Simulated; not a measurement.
## Mg2ZnTeS2: from a guess to a relaxed structure

Computed with DFT PBE, scalar-relativistic, plane waves, PAW. Cutoff 420 eV, Gaussian smearing, Γ-centred meshes. Cell and atoms relax first on a coarse mesh, the cell is then made exact in the group found at 0.06 to 0.08 Å, and last on a converged mesh; the steps can't lower the symmetry of their start. No spin polarisation.

This trial cell of Mg2ZnTeS2 was written down by chemical analogy (Cmc2_1, No. 36). Its size is a guess.

```cif
data_structure
_symmetry_space_group_name_H-M 'P 1'
_symmetry_Int_Tables_number 1
_cell_length_a 6.9690
_cell_length_b 6.9690
_cell_length_c 6.5700
_cell_angle_alpha 90.000
_cell_angle_beta 90.000
_cell_angle_gamma 60.010
_cell_volume 276.36
loop_
_atom_site_label
_atom_site_type_symbol
_atom_site_fract_x
_atom_site_fract_y
_atom_site_fract_z
_atom_site_occupancy
Mg1 Mg 0.83000 0.51000 0.00000 1
Mg2 Mg 0.49000 0.17000 0.00000 1
Mg3 Mg 0.51000 0.83000 0.50000 1
Mg4 Mg 0.17000 0.49000 0.50000 1
Zn1 Zn 0.16800 0.83200 0.00500 1
Zn2 Zn 0.83200 0.16800 0.50500 1
Te1 Te 0.86000 0.14000 0.13000 1
Te2 Te 0.14000 0.86000 0.63000 1
S1 S 0.48000 0.84000 0.11000 1
S2 S 0.16000 0.52000 0.11000 1
S3 S 0.84000 0.48000 0.61000 1
S4 S 0.52000 0.16000 0.61000 1
```

The zero of energy is the elements' standard structures at the same level; no fitted shifts are applied.

**Question.** What does it relax into?

**Answer.** The symmetry stays Cmc2_1 (No. 36). The volume per atom grows by 9.5 %, from 23.0 to 25.2 Å³. The shortest distance goes from 2.30 Å (Zn–Te) to 2.38 Å (Zn–S). Conventional cell: a = 12.320 Å, b = 7.218 Å, c = 6.805 Å. Around Mg lie 3 S at 2.48 Å and 1 Te at 2.80 Å; Zn has 2 S at 2.38 Å and 2 Te at 2.66–2.67 Å; around Te lie 2 Zn at 2.66–2.67 Å and 2 Mg at 2.80 Å; S is surrounded by 1 Zn at 2.38 Å and 3 Mg at 2.48 Å.

```
CELL_PARAMETERS angstrom
6.16002 -3.60882 0.00000
6.16002 3.60882 0.00000
0.00000 0.00000 6.80532
ATOMIC_POSITIONS crystal
Mg 0.83345 0.52814 0.98168
Mg 0.47186 0.16655 0.98168
Mg 0.52814 0.83345 0.48168
Mg 0.16655 0.47186 0.48168
Zn 0.19311 0.80689 0.02275
Zn 0.80689 0.19311 0.52275
Te 0.83864 0.16136 0.13332
Te 0.16136 0.83864 0.63332
S 0.50158 0.83069 0.11778
S 0.16931 0.49842 0.11778
S 0.83069 0.50158 0.61778
S 0.49842 0.16931 0.61778
```

**Question.** Give its energy and gap.

**Answer.**

| Item | Value |
| --- | --- |
| Energy over the elements | −1.051 eV/atom |
| Gap on the 6×6×4 mesh of the 12-atom cell | 2.43 eV |

A negative formation energy is needed for stability but isn't enough: competing phases decide.

The last run used Gaussian smearing of 0.02 eV. These runs have no spin–orbit coupling, which can matter for Te. Kohn–Sham gaps at this level usually fall short of measured ones. The missing spin–orbit coupling can work the other way here. The reference forms of S and Te are held partly by dispersion forces, which this level lacks. A later test with randomly moved atoms came back to the same energy, though modes that don't fit the test's cell weren't probed.

Time and hardware: of two of the runs behind this (PBE cell relaxation; inputs of 12 atoms), the shorter took 29 s of wall time and the longer 4.2 min, on one thread of Intel Xeon 6975P-C (Granite Rapids). Launch command: `dft run input.yaml --threads 1 --pin off --max-ram 2560MiB --backend cpu --events-out ev --progress --plain --runs-dir out`. The hosts were shared with other jobs. The program was a development build.
